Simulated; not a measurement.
## Structure search for GaSi₂

Theory: DFT PBE, scalar-relativistic, plane waves, PAW. All cells share a 420 eV cutoff and Γ-centred k meshes spaced at most about 0.3 Å⁻¹ (about 0.25 or finer for metals, 2π included). No spin polarisation.

Formation energies are uncorrected and refer to the elements' standard structures at the same level.

Temperature and zero-point effects are left out. The comparison covers the computed candidates alone.

Invented guesses were relaxed alike, and ends that match in structure were merged. ΔE counts from the first row. Coordination counts Si atoms around Ga (those within 1.25 times the shortest such distance or 1.15 times the sum of covalent radii; the shortest distance is added where it is long for a bond). The ends were matched against large subsets of the Crystallography Open Database and the Materials Project, so a missing match doesn't prove that a structure is unreported.

| # | reached from | type and space group | atoms | Å³/atom | coordination | ΔE (meV/atom) | gap on mesh (eV) | in databases |
| --- | --- | --- | --- | --- | --- | --- | --- | --- |
| 1 | CdBr2 type (P6_3mc) | P6_3mc (No. 186) | 6 | 18.5 | Ga 7 from 2.8 Å | 0 | 0.00 | no match |
| 2 | ThCu2 type (P6/mmm) | AlB2, P6/mmm (No. 191) | 3 | 17.8 | Ga 12 from 3.0 Å | 161 | 0.00 | no match |
| 3 | 4-, 6-connected net, elements by coordination | P-6m2 (No. 187) | 3 | 20.8 | Ga 6 | 223 | 0.00 | no match |

The lowest: Space group P6_3mc (No. 186), hexagonal, a = 3.716 Å, c = 9.271 Å. Around Ga lie 7 Si at 2.77–2.84 Å; around Si on its first site lie 3 Si at 2.40 Å and 4 Ga at 2.79–2.84 Å; around Si on its second site lie 3 Si at 2.40 Å and 3 Ga at 2.77 Å. Its energy over the elements is +0.23 eV/atom. A positive value: parting into the elements would lower its energy. An observed structure of this formula, if there is one, may be missing.

```cif
data_structure
_symmetry_space_group_name_H-M 'P 1'
_symmetry_Int_Tables_number 1
_cell_length_a 3.7158
_cell_length_b 3.7158
_cell_length_c 9.2708
_cell_angle_alpha 90.000
_cell_angle_beta 90.000
_cell_angle_gamma 120.000
_cell_volume 110.86
loop_
_atom_site_label
_atom_site_type_symbol
_atom_site_fract_x
_atom_site_fract_y
_atom_site_fract_z
_atom_site_occupancy
Ga1 Ga 0.33333 0.66667 0.37384 1
Ga2 Ga 0.66667 0.33333 0.87384 1
Si1 Si 0.33333 0.66667 0.06705 1
Si2 Si 0.66667 0.33333 0.56705 1
Si3 Si 0.00000 0.00000 0.18410 1
Si4 Si 0.00000 0.00000 0.68410 1
```

The second: Space group P6/mmm (No. 191), hexagonal, a = 4.105 Å, c = 3.653 Å. Ga has 12 Si at 2.99 Å; Si is surrounded by 3 Si at 2.37 Å and 6 Ga at 2.99 Å. Counting Si atoms around Ga, the first has Ga 7 from 2.8 Å and the second has Ga 12 from 3.0 Å. The first and the second both hold Si–Si nets. Cells relaxed within their symmetry can be saddle points. Some candidate types were left out of the draw beforehand, so a known form may be missing.
